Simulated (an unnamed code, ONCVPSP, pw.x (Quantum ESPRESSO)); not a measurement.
Equation-of-state test of one ONCV potential (Ga)

Ga (Z = 31), optimised norm-conserving Vanderbilt (ONCV), made with ONCVPSP 4.0.1.1 (patched build) (LDA (Perdew-Wang 92), scalar-relativistic). Core [Ar] 3d10, reference 4s2 4p1. Waves: 4s: rc 1.90 bohr, ncon 3, nbas 6, qcut 3.1 1/bohr, 1 projector; 4p: rc 2.65 bohr, ncon 3, nbas 6, qcut 2.7 1/bohr, 3 projectors, debl 1 Ha; d scattering state at 0.09 Ha: rc 2.35 bohr, ncon 3, nbas 7, qcut 4 1/bohr, 3 projectors, debl 3.2 Ha. Local part: polynomial inside 1.50 bohr (lpopt 3, dvloc0 1 Ha). Core correction: none.

Crystal test: diamond Ga in pw.x 7.5, no spin, 8³ k-points, Fermi–Dirac smearing 0.01 Ry, cutoffs 65/260 Ry. The reference is all-electron LAPW (unnamed code) with the same functional, mesh and smearing; V0 and B0 come from Birch–Murnaghan fits to the pressures at five volumes. Errors are pseudo minus all-electron; Δ is the rms difference of the E(V) curves that follow from these fits, minima aligned, over ±6 % about the mean V0. Mesh and smearing are coarse, so the numbers serve the comparison and aren't converged zero-temperature values; the lattice is a test structure that the element need not adopt.

```csv
V (Å³/atom),P all-electron (GPa),P pseudo (GPa)
21.773,2.85,0.42
22.346,1.35,-0.86
22.919,0.04,-1.96
23.492,-1.09,-2.92
24.065,-2.07,-3.75
```

All-electron: a0 = 5.683 Å (V0 = 22.94 Å³/atom), B0 = 48.4 GPa.

Pseudopotential: mean pressure error (GPa): -2.03; a0 (Å): 5.600; a0 error (%): -1.45; B0 error (%): +3.5; Δ (meV/atom): 10.7. The largest radius (2.65 bohr) exceeds half the bond length (2.32 bohr), so the spheres overlap, which is one possible source of error among others. This is a poor potential for the solid.

At the middle volume, how do free energy and pressure move when the wave cutoff is lowered (ecutrho kept at four times it)?

```
cutoff (Ry)  shift of F (meV/atom)  shift of P (GPa)
         29                  +35.3             +0.08
         39                  +24.9             -0.32
         52                   +4.5             -0.10
```

Input at the middle volume:

```
&control
  calculation='scf', prefix='x', pseudo_dir='./', outdir='./tmp', tstress=.true., disk_io='low'
/
&system
  ibrav=0, nat=2, ntyp=1, ecutwfc=65, ecutrho=260, nbnd=10,
  occupations='smearing', smearing='fd', degauss=0.01
/
&electrons
  conv_thr=1e-09, mixing_beta=0.4, electron_maxstep=70
/
ATOMIC_SPECIES
Ga 1.0 Ga.UPF
CELL_PARAMETERS angstrom
  0.00000000 2.84052460 2.84052460
  2.84052460 0.00000000 2.84052460
  2.84052460 2.84052460 0.00000000
ATOMIC_POSITIONS crystal
Ga 0.0000 0.0000 0.0000
Ga 0.2500 0.2500 0.2500
K_POINTS automatic
8 8 8 0 0 0
```

```bash
pw.x < Ga.scf.in > Ga.scf.out
```

Lines of the output:

```
Message from routine setup:
     using ibrav=0 with symmetry is DISCOURAGED, use correct ibrav instead
     lattice parameter (alat)  =       7.5912  a.u.
     unit-cell volume          =     309.3302 (a.u.)^3
     number of electrons       =         6.00
     number of Kohn-Sham states=           10
     kinetic-energy cutoff     =      65.0000  Ry
     charge density cutoff     =     260.0000  Ry
     scf convergence threshold =      1.0E-09
     Exchange-correlation= SLA  PW   NOGX NOGC
     number of k points=    29  Fermi-Dirac smearing, width (Ry)=  0.0100
     iteration #  1     ecut=    65.00 Ry     beta= 0.40
     total energy              =      -9.00835015 Ry
     estimated scf accuracy    <       0.00723838 Ry
     iteration #  2     ecut=    65.00 Ry     beta= 0.40
     total energy              =      -9.00843690 Ry
     estimated scf accuracy    <       0.00254637 Ry
     iteration #  3     ecut=    65.00 Ry     beta= 0.40
     total energy              =      -9.00847997 Ry
     estimated scf accuracy    <       0.00001651 Ry
     iteration #  4     ecut=    65.00 Ry     beta= 0.40
     total energy              =      -9.00848375 Ry
     estimated scf accuracy    <       0.00000252 Ry
     iteration #  5     ecut=    65.00 Ry     beta= 0.40
     total energy              =      -9.00848398 Ry
     estimated scf accuracy    <          3.3E-09 Ry
     iteration #  6     ecut=    65.00 Ry     beta= 0.40
     total energy              =      -9.00848400 Ry
     estimated scf accuracy    <          4.3E-09 Ry
     iteration #  7     ecut=    65.00 Ry     beta= 0.40
     the Fermi energy is     3.0107 ev
!    total energy              =      -9.00848400 Ry
     estimated scf accuracy    <          1.3E-10 Ry
     smearing contrib. (-TS)   =      -0.00549027 Ry
     The total energy is F=E-TS. E is the sum of the following terms:
     one-electron contribution =       2.66955436 Ry
     hartree contribution      =       0.45160116 Ry
     xc contribution           =      -3.09231869 Ry
     ewald contribution        =      -9.03183056 Ry
     convergence has been achieved in   7 iterations
          total   stress  (Ry/bohr**3)                   (kbar)     P=      -19.62
```

The run at the middle volume (29 k-points, 7 iterations) took about 21 s on one core of a shared host (Neoverse-N1, 64 threads, 124 GiB, load 61).
